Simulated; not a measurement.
Input and command of a calculation (plane waves; scalar-relativistic PAW potentials unless the input names others):

```yaml
crystal:
  lattice:
    - [4.3740899496, 0.0, 0.0]
    - [-2.1870449748, 3.7880730148, 0.0]
    - [0.0, 0.0, 14.4799317835]
  atoms:
    - { symbol: "Y", position: [0.0, 0.0, 0.0] }
    - { symbol: Sb, position: [0.6666666667, 0.3333333333, 0.1227152154] }
    - { symbol: "Y", position: [0.3333333333, 0.6666666667, 0.25] }
    - { symbol: Sb, position: [0.6666666667, 0.3333333333, 0.3772847846] }
    - { symbol: "Y", position: [0.0, 0.0, 0.5] }
    - { symbol: Sb, position: [0.3333333333, 0.6666666667, 0.6227152154] }
    - { symbol: "Y", position: [0.6666666667, 0.3333333333, 0.75] }
    - { symbol: Sb, position: [0.3333333333, 0.6666666667, 0.8772847846] }
basis:
  ecutwfc: 420
kpoints:
  mp_grid: { grid: [21, 21, 6] }
hamiltonian:
  xc: pbe
scf:
  occupations: { method: fixed }
  max_iter: 100
output:
  forces: true
  eigenvalues: true
  stress: true
```

```bash
dft run input.yaml --threads 1 --pin off --max-ram 2560MiB --backend cpu --events-out ev --progress --plain --runs-dir out
```

Abridged log:
```
Basis set: ecut = 420 eV, 4675 PW (Γ), exchange–correlation on 60×60×200 points (8 copies of the dense FFT grid, shifted against one another)
Bands: 63, of which v1, the nominal top of the filled ones, is band 52 counted from 1 (51 counted from 0)
Symmetry: 24 space group operations
k-points: 192 of 2646
SCF iter   1: F=—  HF=-41341.407090 eV  |F-HF|=—  |Δ(HF+E_count)|=         —  Δρ=2.05e-3  dr2=1.88e-2  ethr=1.77e-3  ⟨swp⟩=5.4  Hψ=39345  notcnv=0  defer=1654
SCF iter   2: F=—  HF=-41341.409199 eV  |F-HF|=—  |Δ(HF+E_count)|=   2.11e-3  Δρ=1.17e-3  dr2=2.91e-3  ethr=1.80e-5  ⟨swp⟩=2.6  Hψ=17374  notcnv=0  defer=1726
SCF iter   3: F=—  HF=-41341.410219 eV  |F-HF|=—  |Δ(HF+E_count)|=   1.02e-3  Δρ=4.30e-4  dr2=5.26e-4  ethr=2.80e-6  ⟨swp⟩=2.4  Hψ=16495  notcnv=0  defer=1727
SCF iter   4: F=—  HF=-41341.410433 eV  |F-HF|=—  |Δ(HF+E_count)|=   2.14e-4  Δρ=8.93e-5  dr2=2.51e-5  ethr=5.06e-7  ⟨swp⟩=2.0  Hψ=14271  notcnv=0  defer=1595
SCF iter   5: F=—  HF=-41341.410497 eV  |F-HF|=—  |Δ(HF+E_count)|=   6.37e-5  Δρ=2.98e-5  dr2=2.79e-6  ethr=2.42e-8  ⟨swp⟩=2.7  Hψ=19063  notcnv=0  defer=1175
SCF iter   6: F=—  HF=-41341.410498 eV  |F-HF|=—  |Δ(HF+E_count)|=   1.39e-6  Δρ=8.17e-6  dr2=4.15e-7  ethr=2.68e-9  ⟨swp⟩=2.0  Hψ=20255  notcnv=0  defer=1177
SCF iter   7: F=-41341.410498 eV  HF=-41341.410498 eV  |F-HF|=5.22e-9  |Δ(HF+E_count)|=   9.23e-8  Δρ=2.52e-6  dr2=2.95e-8  ethr=9.62e-11  ⟨swp⟩=13.6  Hψ=59269  notcnv=0
SCF 1 converged in 7 iterations: F = -41341.410498 eV  dr2 = 2.95e-8
SCF converged after 7 iterations
Free energy (F): -41341.410498 eV
Harris-Foulkes:  -41341.410498 eV  (|F-HF|=5.22e-9)
Internal energy: -41341.410498 eV  (E = F + TS)
E sigma→0 (E₀):  -41341.410498 eV
Fermi energy:    10.873825 eV
--- Forces (eV/Å), atoms counted from 1 ---
  atom   1  Y      0.00000000     0.00000000     0.00000000
  atom   2  Sb     0.00000000     0.00000000    -0.00929263
  atom   3  Y      0.00000000     0.00000000     0.00000000
  atom   4  Sb     0.00000000     0.00000000     0.00929263
  atom   5  Y      0.00000000     0.00000000     0.00000000
  atom   6  Sb     0.00000000     0.00000000    -0.00929263
  atom   7  Y      0.00000000     0.00000000     0.00000000
  atom   8  Sb     0.00000000     0.00000000     0.00929263
--- Stress (GPa, compression-positive) ---
       -0.031254       0.000000       0.000000
        0.000000      -0.031254       0.000000
        0.000000       0.000000       0.478444
  P = ⅓ Tr σ = 0.1386 GPa (1.386 kbar)
```

Problem. What is wrong with this input?

Solution. The fault is fixed occupations on a metal: they fill the same number of bands at every k-point, while the true filling differs from point to point (scf.occupations: {"method": "gaussian", "width": 0.1} → {"method": "fixed"}, the first being the value of the sound run). Setting it back cures it. The run converged all the same, with an energy at zero smearing 8.13 meV/atom above the reference's, pressure 0.14 GPa, largest force 0.009 eV/Å, no gap on the mesh, so convergence alone doesn't show that an input is right. A reference run from the same start on usual settings converged with pressure 0.00 GPa, largest force 0.000 eV/Å, no gap on the mesh.

The run took 2.9 min on 1 thread of Arm Neoverse V1, on a shared host, peak memory 1.7 GiB.